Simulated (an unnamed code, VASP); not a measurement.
## GaAs (GaAs(110)) in two plane-wave programs

Wanted: the spread between two codes on one cell, functional and k mesh. The structure shown is the end of the VASP relaxation below.

Program: the unnamed code. Level of theory: plane waves, with VASP 6.6.1 beside it; single point at PBE and band structure at PBE. Results are calculated unless marked as measured.

## 1. Set-up

The cell holds 18 atoms: 9 Ga and 9 As. Its edges and angles: a = 4.236 Å, b = 5.991 Å, c = 32.022 Å, α = 90.0°, β = 90.0°, γ = 90.0°. It derives from GaAs. As first built, before any earlier steps moved the atoms (in the runner's words): 9 layers, strained by +4 % in the plane. Vacuum lies along c.

## 2. VASP: relaxation, PBE

This run makes the geometry at which the two programs are then compared.

Lines of VASP's logs that name or quote its potential files are left out.

Contents of INCAR:

```
SYSTEM = GaAs
PREC = Normal
ENCUT = 320
EDIFF = 1E-05
NELM = 120
ISMEAR = 0
SIGMA = 0.03
LREAL = Auto
ALGO = Fast
GGA = PE
NBANDS = 54
LORBIT = 11
LWAVE = .FALSE.
LCHARG = .FALSE.
KPAR = 2
NCORE = 2
IBRION = 2
NSW = 60
ISIF = 2
EDIFFG = -0.03
POTIM = 0.4
MAXMIX = 40
IDIPOL = 3
LDIPOL = .TRUE.
DIPOL = 0.5 0.5 0.5
```

Contents of POSCAR:

```
GaAs
1.0
    4.2363913083      0.0000000000      0.0000000000
    0.0000000000      5.9911620438      0.0000000000
    0.0000000000      0.0000000000     32.0223355348
Ga As
9 9
Direct
    0.0000000000      0.0000000000      0.2498256300
    0.5000000000      0.5000000000      0.3123692200
    0.0000000000      0.0000000000      0.3749128100
    0.5000000000      0.5000000000      0.4374564100
    0.0000000000      0.0000000000      0.5000000000
    0.5000000000      0.5000000000      0.5625435900
    0.0000000000      0.0000000000      0.6250871900
    0.5000000000      0.5000000000      0.6876307800
    0.0000000000      0.0000000000      0.7501743700
    0.0000000000      0.7500000000      0.3123692200
    0.5000000000      0.2500000000      0.2498256300
    0.0000000000      0.7500000000      0.4374564100
    0.5000000000      0.2500000000      0.3749128100
    0.0000000000      0.7500000000      0.5625435900
    0.5000000000      0.2500000000      0.5000000000
    0.0000000000      0.7500000000      0.6876307800
    0.5000000000      0.2500000000      0.6250871900
    0.5000000000      0.2500000000      0.7501743700
```

Contents of KPOINTS:

```
Automatic mesh
0
Gamma
6 4 1
0 0 0
```

Potentials, in the order of the species: Ga and As (PBE family, release 64).

Command:

```console
$ mpirun -np 4 vasp_std
```

Numbers of over 12 decimals in the logs are rounded to 6 here.

The log of the run:

```text
[banner, memory and clock lines left out]
running    4 mpi-ranks, on    1 nodes
 distrk:  each k-point on    2 cores,    2 groups
 distr:  one band on    2 cores,    1 groups

 POSCAR found type information on POSCAR GaAs
 POSCAR found :  2 types and      18 ions
 LDA part: xc-table for (Slater+PW92), standard interpolation
 POSCAR, INCAR and KPOINTS ok, starting setup
 FFT: planning ... GRIDC
 FFT: planning ... GRID_SOFT
 FFT: planning ... GRID
 WAVECAR not read
 entering main loop
       N       E                     dE             d eps       ncg     rms          rms(c)
DAV:   1     0.296795715775E+03    0.29680E+03   -0.18137E+04  1304   0.679E+02
DAV:   2    -0.353824497614E+02   -0.33218E+03   -0.32080E+03  1744   0.144E+02
DAV:   3    -0.713413265527E+02   -0.35959E+02   -0.35460E+02  1584   0.495E+01
DAV:   4    -0.727263024882E+02   -0.13850E+01   -0.13806E+01  1696   0.110E+01
DAV:   5    -0.727703028555E+02   -0.44000E-01   -0.43979E-01  1658   0.188E+00    0.992E+00
RMM:   6    -0.710204725459E+02    0.17498E+01   -0.21536E+00  1296   0.307E+00    0.563E+00
RMM:   7    -0.708262243163E+02    0.19425E+00   -0.24895E+00  1297   0.325E+00    0.156E+00
RMM:   8    -0.707925982041E+02    0.33626E-01   -0.43338E-01  1296   0.168E+00    0.587E-01
RMM:   9    -0.707661813731E+02    0.26417E-01   -0.30847E-02  1310   0.555E-01    0.234E-01
RMM:  10    -0.707665263876E+02   -0.34501E-03   -0.21793E-02  1326   0.325E-01    0.129E-01
RMM:  11    -0.707677609788E+02   -0.12346E-02   -0.47620E-03  1299   0.189E-01    0.889E-02
RMM:  12    -0.707677949319E+02   -0.33953E-04   -0.12472E-03  1362   0.879E-02    0.520E-02
RMM:  13    -0.707679971281E+02   -0.20220E-03   -0.11313E-03  1297   0.712E-02    0.229E-02
RMM:  14    -0.707681697129E+02   -0.17258E-03   -0.14818E-04  1263   0.337E-02    0.975E-03
RMM:  15    -0.707683134036E+02   -0.14369E-03   -0.56215E-05  1078   0.191E-02    0.686E-03
RMM:  16    -0.707683681422E+02   -0.54739E-04   -0.29189E-05   933   0.114E-02    0.234E-03
RMM:  17    -0.707683938209E+02   -0.25679E-04   -0.17076E-05   903   0.771E-03    0.272E-03
RMM:  18    -0.707684085430E+02   -0.14722E-04   -0.30933E-06   719   0.375E-03    0.150E-03
RMM:  19    -0.707684395288E+02   -0.30986E-04   -0.39609E-06   785   0.386E-03    0.151E-03
RMM:  20    -0.707684475301E+02   -0.80013E-05   -0.38384E-07   469   0.208E-03
   1 F= -.70768448E+02 E0= -.70767966E+02  d E =-.707684E+02
[... from here on, the cycles between the ionic steps are left out ...]
   2 F= -.71236021E+02 E0= -.71235992E+02  d E =-.467574E+00
   3 F= -.71667048E+02 E0= -.71667048E+02  d E =-.898600E+00
  10 F= -.72276525E+02 E0= -.72276525E+02  d E =-.989320E-02
  11 F= -.72278074E+02 E0= -.72278074E+02  d E =-.114429E-01
  12 F= -.72282477E+02 E0= -.72282477E+02  d E =-.440250E-02
  13 F= -.72282870E+02 E0= -.72282870E+02  d E =-.479571E-02
  14 F= -.72282413E+02 E0= -.72282413E+02  d E =-.433907E-02
  15 F= -.72282938E+02 E0= -.72282938E+02  d E =-.486365E-02
  16 F= -.72285061E+02 E0= -.72285061E+02  d E =-.212324E-02
  17 F= -.72285573E+02 E0= -.72285573E+02  d E =-.263532E-02
  18 F= -.72286627E+02 E0= -.72286627E+02  d E =-.105335E-02
  19 F= -.72287267E+02 E0= -.72287267E+02  d E =-.169358E-02
  20 F= -.72287929E+02 E0= -.72287929E+02  d E =-.235608E-02
 curvature:  -9.10 expect dE=-0.590E-02 dE for cont linesearch -0.398E-04
 trial: gam= 0.11552 g(F)=  0.649E-03 g(S)=  0.000E+00 ort = 0.128E-03 (trialstep = 0.177E+01)
 search vector abs. value=  0.729E-03
 bond charge predicted
       N       E                     dE             d eps       ncg     rms          rms(c)
DAV:   1    -0.722886246021E+02   -0.69947E-03   -0.24815E-02  1436   0.471E-01    0.527E-02
RMM:   2    -0.722887318364E+02   -0.10723E-03   -0.16912E-03  1296   0.118E-01    0.159E-02
RMM:   3    -0.722887064213E+02    0.25415E-04   -0.20491E-04  1295   0.456E-02    0.117E-02
RMM:   4    -0.722887347445E+02   -0.28323E-04   -0.41884E-05  1040   0.199E-02    0.897E-03
RMM:   5    -0.722887504633E+02   -0.15719E-04   -0.97694E-06   868   0.924E-03    0.703E-03
RMM:   6    -0.722887643822E+02   -0.13919E-04   -0.24030E-06   749   0.466E-03    0.637E-03
RMM:   7    -0.722887769194E+02   -0.12537E-04   -0.12698E-06   639   0.343E-03    0.498E-03
RMM:   8    -0.722887827428E+02   -0.58234E-05   -0.10004E-06   628   0.298E-03
  21 F= -.72288783E+02 E0= -.72288783E+02  d E =-.853407E-03
 trial-energy change:   -0.000853  1 .order   -0.000840   -0.001175   -0.000505
 step:   3.1036(harm=  3.1036)  dis= 0.00668  next Energy=   -72.288959 (dE=-0.103E-02)
 reached required accuracy - stopping structural energy minimisation
```

Parts of OUTCAR (step 2):

```text
ion  position               nearest neighbor table
   1  0.000  0.000  0.250-  10 2.50  11 2.59  11 2.59
   2  0.500  0.500  0.312-  13 2.50  11 2.50  10 2.59  10 2.59
   3  0.000  0.000  0.375-  10 2.50  12 2.50  13 2.59  13 2.59
   4  0.500  0.500  0.437-  15 2.50  13 2.50  12 2.59  12 2.59
   5  0.000  0.000  0.500-  12 2.50  14 2.50  15 2.59  15 2.59
   6  0.500  0.500  0.563-  15 2.50  17 2.50  14 2.59  14 2.59
   7  0.000  0.000  0.625-  16 2.50  14 2.50  17 2.59  17 2.59
   8  0.500  0.500  0.688-  17 2.50  18 2.50  16 2.59  16 2.59
   9  0.000  0.000  0.750-  16 2.50  18 2.59  18 2.59
  10  0.000  0.750  0.312-   3 2.50   1 2.50   2 2.59   2 2.59
  11  0.500  0.250  0.250-   2 2.50   1 2.59   1 2.59
  12  0.000  0.750  0.437-   5 2.50   3 2.50   4 2.59   4 2.59
  13  0.500  0.250  0.375-   2 2.50   4 2.50   3 2.59   3 2.59
  14  0.000  0.750  0.563-   5 2.50   7 2.50   6 2.59   6 2.59
  15  0.500  0.250  0.500-   4 2.50   6 2.50   5 2.59   5 2.59
  16  0.000  0.750  0.688-   7 2.50   9 2.50   8 2.59   8 2.59
  17  0.500  0.250  0.625-   8 2.50   6 2.50   7 2.59   7 2.59
  18  0.500  0.250  0.750-   8 2.50   9 2.59   9 2.59

  LATTYP: Found a simple orthorhombic cell.
 ALAT       =     4.2363913083
 B/A-ratio  =     1.4142135624
 C/A-ratio  =     7.5588710306

 Subroutine GETGRP returns: Found  4 space group operations
 (whereof  4 operations were pure point group operations)

The static configuration has the point symmetry C_2v.

 Found     12 irreducible k-points:

   k-points           NKPTS =     12   k-points in BZ     NKDIM =     12   number of bands    NBANDS=     54

   dimension x,y,z NGX =    20 NGY =   28 NGZ =  140
   dimension x,y,z NGXF=    40 NGYF=   56 NGZF=  280

   ENCUT  =  320.0 eV  23.52 Ry    4.85 a.u.   6.18  8.74 46.71*2*pi/ulx,y,z

   NELECT =      72.0000    total number of electrons

 k-points in reciprocal lattice and weights: Automatic mesh
   0.00000000  0.00000000  0.00000000       0.042
   0.16666667  0.00000000  0.00000000       0.083
   0.33333333  0.00000000  0.00000000       0.083
   0.50000000  0.00000000  0.00000000       0.042
   0.00000000  0.25000000  0.00000000       0.083
   0.16666667  0.25000000  0.00000000       0.167
   0.33333333  0.25000000  0.00000000       0.167
   0.50000000  0.25000000  0.00000000       0.083
   0.00000000  0.50000000  0.00000000       0.042
   0.16666667  0.50000000  0.00000000       0.083
   0.33333333  0.50000000  0.00000000       0.083
   0.50000000  0.50000000  0.00000000       0.042

 dipolmoment           0.000000      0.000000      0.000000 electrons x Angstroem

 average (electrostatic) potential at core
       1 -18.6790       2 -18.4464       3 -18.5189       4 -18.4965       5 -18.5161
       6 -18.4965       7 -18.5189       8 -18.4464       9 -18.6790      10 -55.3133
      11 -54.9934      12 -55.3244      13 -55.2737      14 -55.3244      15 -55.2924
      16 -55.3133      17 -55.2737      18 -54.9934

 E-fermi :  -1.1212

 k-point     1 :       0.0000    0.0000    0.0000
  band No.  band energies     occupation
    ...
     32      -1.5419      2.00000
     33      -1.4096      2.00000
     34      -1.3577      2.00000
     35      -1.3056      2.00000
     36      -1.2748      2.00000
     37      -0.8280      0.00000
     38      -0.0823      0.00000
     39       0.1655      0.00000
     40       0.2580      0.00000
     41       0.4103      0.00000
    ...

 k-point     2 :       0.1667    0.0000    0.0000
  band No.  band energies     occupation
    ...
     32      -2.2385      2.00000
     33      -2.0120      2.00000
     34      -1.9225      2.00000
     35      -1.6990      2.00000
     36      -1.3400      2.00000
     37       0.4430      0.00000
     38       0.8133      0.00000
     39       0.9695      0.00000
     40       1.1714      0.00000
     41       1.1995      0.00000
    ...

 k-point     3 :       0.3333    0.0000    0.0000
  band No.  band energies     occupation
    ...
     32      -2.6520      2.00000
     33      -2.5764      2.00000
     34      -2.2269      2.00000
     35      -1.9418      2.00000
     36      -1.5614      2.00000
     37       0.2407      0.00000
     38       0.3953      0.00000
     39       0.6316      0.00000
     40       0.9645      0.00000
     41       1.0523      0.00000
    ...

  Total      -16.0936911    -10.8323721     -0.9063974      0.0000000      0.0000000      0.0000000
  in kB      -31.7253270    -21.3537430     -1.7867719      0.0000000      0.0000000      0.0000000
  external PRESSURE =     -18.2886140 kB  Pullay stress =       0.0000000 kB

  energy-cutoff  :      320.00
  volume of cell :      812.76
      direct lattice vectors                 reciprocal lattice vectors
     4.236391308  0.000000000  0.000000000     0.236049960  0.000000000  0.000000000
     0.000000000  5.991162044  0.000000000     0.000000000  0.166912528  0.000000000
     0.000000000  0.000000000 32.022335535     0.000000000  0.000000000  0.031228203

 POSITION                                       TOTAL-FORCE (eV/Angst)
 -----------------------------------------------------------------------------------
      0.00000      0.36853      8.49322         0.000000     -0.006843     -0.008530
      2.11820      2.92190      9.91408         0.000000      0.014724      0.023294
      0.00000      5.95269     12.00364         0.000000      0.000007      0.000418
      2.11820      2.96372     13.98825         0.000000     -0.011204      0.008959
      0.00000      5.97350     16.01117         0.000000      0.010504      0.000000
      2.11820      2.96372     18.03408         0.000000     -0.011204     -0.008959
      4.23639      5.95269     20.01870         0.000000      0.000007     -0.000418
      2.11820      2.92190     22.10825         0.000000      0.014724     -0.023294
      0.00000      0.36853     23.52912         0.000000     -0.006843      0.008530
      0.00000      4.37941      9.98912         0.000000      0.007257      0.001793
      2.11820      1.54598      7.80582        -0.000000     -0.002608      0.025288
      0.00000      4.42897     14.00676         0.000000     -0.003832      0.015266
      2.11820      1.43699     11.97695         0.000000      0.005682      0.005754
      0.00000      4.42897     18.01558         0.000000     -0.003832     -0.015266
      2.11820      1.44833     16.01117         0.000000     -0.016868      0.000000
      0.00000      4.37941     22.03321         0.000000      0.007257     -0.001793
      2.11820      1.43699     20.04539         0.000000      0.005682     -0.005754
      2.11820      1.54598     24.21651         0.000000     -0.002608     -0.025288
 -----------------------------------------------------------------------------------
    total drift:                                0.000000     -0.008830      0.000001

  FREE ENERGIE OF THE ION-ELECTRON SYSTEM (eV)
  ---------------------------------------------------
  free  energy   TOTEN  =       -72.2887827428 eV

  energy  without entropy=      -72.2887827428  energy(sigma->0) =      -72.28878274

 reached required accuracy - stopping structural energy minimisation

 vacuum level on the upper side and lower side of the slab         3.615         3.615

 total charge
# of ion       s       p       d       tot
------------------------------------------
    1        1.155   0.908   0.084   2.147
    2        1.084   1.028   0.108   2.221
    3        1.085   1.024   0.103   2.211
    4        1.086   1.027   0.105   2.219
    5        1.085   1.024   0.105   2.214
    6        1.086   1.027   0.105   2.219
    7        1.085   1.024   0.103   2.211
    8        1.084   1.028   0.108   2.221
    9        1.155   0.908   0.084   2.147
   10        1.226   1.514   0.023   2.763
   11        1.265   1.441   0.020   2.726
   12        1.224   1.513   0.022   2.760
   13        1.226   1.510   0.022   2.757
   14        1.224   1.513   0.022   2.760
   15        1.224   1.514   0.022   2.760
   16        1.226   1.514   0.023   2.763
   17        1.226   1.510   0.022   2.757
   18        1.265   1.441   0.020   2.726
--------------------------------------------------
tot         21.012  22.469   1.101  44.582

[... 3 further parts left out ...]
```

CONTCAR:

```
GaAs
   1.00000000000000
     4.2363913083000000    0.0000000000000000    0.0000000000000000
     0.0000000000000000    5.9911620438000002    0.0000000000000000
     0.0000000000000000    0.0000000000000000   32.0223355347999998
  Ga              As
     9     9
Direct
     0.0000000000000000    0.0615115038249699    0.2652279974231661
     0.5000000000000000    0.4877024338415307    0.3095989530876938
     0.0000000000000000    0.9935789365574614    0.3748520798311352
     0.5000000000000000    0.4946822275903014    0.4368280682297143
     0.0000000000000000    0.9970524904764755    0.5000000000000000
     0.5000000000000000    0.4946822275903014    0.5631719317702856
     1.0000000000000000    0.9935789365574614    0.6251479201688647
     0.5000000000000000    0.4877024338415307    0.6904010469123062
     0.0000000000000000    0.0615115038249699    0.7347720025768342
     0.0000000000000000    0.7309788650599434    0.3119423051475531
     0.5000000000000000    0.2580441945017291    0.2437618573530827
     0.0000000000000000    0.7392506925703700    0.4374059474886976
     0.5000000000000000    0.2398523109948576    0.3740185905022889
     0.0000000000000000    0.7392506925703700    0.5625940525113025
     0.5000000000000000    0.2417451796411966    0.5000000000000000
     0.0000000000000000    0.7309788650599434    0.6880576948524471
     0.5000000000000000    0.2398523109948576    0.6259814094977113
     0.5000000000000000    0.2580441945017291    0.7562381426469170
```

The data set Ga keeps the semicore shell frozen, which is cheaper and a little less accurate.

(Continued in part 2 of 3.)

[Lines on the potential files, build, host, timing and source positions are cut from VASP's logs without a mark.]

[Logs are printed without paths, hosts, clocks, repeated set-up lines and the standing remarks that a program may print on its own settings, such as how far it seeks lower states.]

[Hosts, paths, dates, database ids (printed as entryN), source tags and the programs' standing remarks are cut or masked in the printed files.]
